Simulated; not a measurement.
An ordered 8-atom cell of GaBSb2 on the zincblende lattice (I-42d), relaxed with r2SCAN. The symmetry is I-42d (No. 122, tetragonal); conventional cell a = 5.728 Å, c = 11.163 Å, 22.89 Å³ an atom. B is surrounded by 4 Sb at 2.31 Å; Sb is surrounded by 2 B at 2.31 Å and 2 Ga at 2.63 Å; Ga is surrounded by 4 Sb at 2.63 Å.

```
CELL_PARAMETERS angstrom
-2.86412 2.86412 5.58145
2.86412 -2.86412 5.58145
2.86412 2.86412 -5.58145
ATOMIC_POSITIONS crystal
B 0.00000 0.00000 0.00000
Sb 0.37500 0.32741 0.45241
B 0.75000 0.25000 0.50000
Sb 0.07741 0.62500 0.95241
Ga 0.50000 0.50000 0.00000
Sb 0.87500 0.92259 0.54759
Ga 0.25000 0.75000 0.50000
Sb 0.67259 0.12500 0.04759
```

4 runs of the program on this cell differ in the functional (and in the settings that go with it). Levels are in eV from each run's valence top; v1 is the last filled band, c1 the first empty one.

Run A, mean stress -0.5 GPa (compression positive):
```tsv
point	v5	v3	v1	c1	c2	c3
Γ	-3.05	-0.02	0.00	0.92	1.47	1.93
X	-1.95	-1.46	-1.17	1.41	1.41	2.87
P	-2.67	-1.56	-1.43	2.19	2.19	2.54
N	-3.31	-2.51	-1.27	2.81	3.15	3.52
M	-3.01	-2.35	-1.80	1.21	1.21	1.78
S	-3.48	-2.59	-1.09	1.52	2.63	3.34
```

Run B, mean stress +1.7 GPa (compression positive):
```tsv
point	v5	v3	v1	c1	c2	c3
Γ	-2.78	-0.02	0.00	0.43	0.97	1.12
X	-1.80	-1.34	-1.08	0.78	0.78	2.20
P	-2.47	-1.43	-1.32	1.50	1.50	1.93
N	-3.04	-2.33	-1.19	2.21	2.46	2.83
M	-2.76	-2.16	-1.65	0.69	0.69	1.27
S	-3.20	-2.38	-1.01	1.02	2.01	2.59
```

Run C, mean stress 0.0 GPa (compression positive):
```tsv
point	v5	v3	v1	c1	c2	c3
Γ	-2.95	-0.01	0.00	0.60	1.17	1.45
X	-1.88	-1.43	-1.17	1.03	1.03	2.43
P	-2.58	-1.53	-1.41	1.79	1.79	2.12
N	-3.18	-2.45	-1.27	2.39	2.71	3.08
M	-2.91	-2.28	-1.77	0.88	0.88	1.44
S	-3.35	-2.51	-1.09	1.20	2.26	2.86
```

Run D, mean stress -0.7 GPa (compression positive):
```tsv
point	v5	v3	v1	c1	c2	c3
Γ	-3.11	-0.03	0.00	1.53	2.10	2.53
X	-2.00	-1.49	-1.20	2.02	2.02	3.50
P	-2.73	-1.59	-1.47	2.80	2.80	3.17
N	-3.39	-2.58	-1.31	3.45	3.80	4.16
M	-3.07	-2.41	-1.84	1.82	1.82	2.40
S	-3.57	-2.65	-1.12	2.13	3.26	3.98
```

Problem. Match the runs to PBE, r2SCAN, HSE06, PBE0.

Solution. A is HSE06, B is PBE, C is r2SCAN, D is PBE0. In order of the gap: PBE 0.39, r2SCAN 0.56, HSE06 0.88, PBE0 1.49 eV. The stress vanishes for r2SCAN, which relaxed the cell.

The cell comes from a prototype generator: it can be a known phase or a hypothetical one. Spin polarisation is off.

Spin-orbit coupling is left out, which matters wherever the heavy atoms make up the band edges.

The stress of a hybrid is loosely converged in these runs.

Wall times with 8 atoms in the input: PBE band structure, 28 s; r2SCAN single point, 30 s; PBE relaxation, 62 s; r2SCAN relaxation, 2.4 min; HSE06 single point, 8.5 min; PBE0 single point, 10 min. They ran on 4 threads of Intel Xeon at 2.5 GHz (Skylake/Cascade Lake). Launch command: `dft run input.yaml --threads 4 --pin off --max-ram 6451MiB --backend cpu --events-out ev --progress --plain --runs-dir out`. Each time covers all that its run computed. The hosts were shared, so the times are rough. The program was a development build.
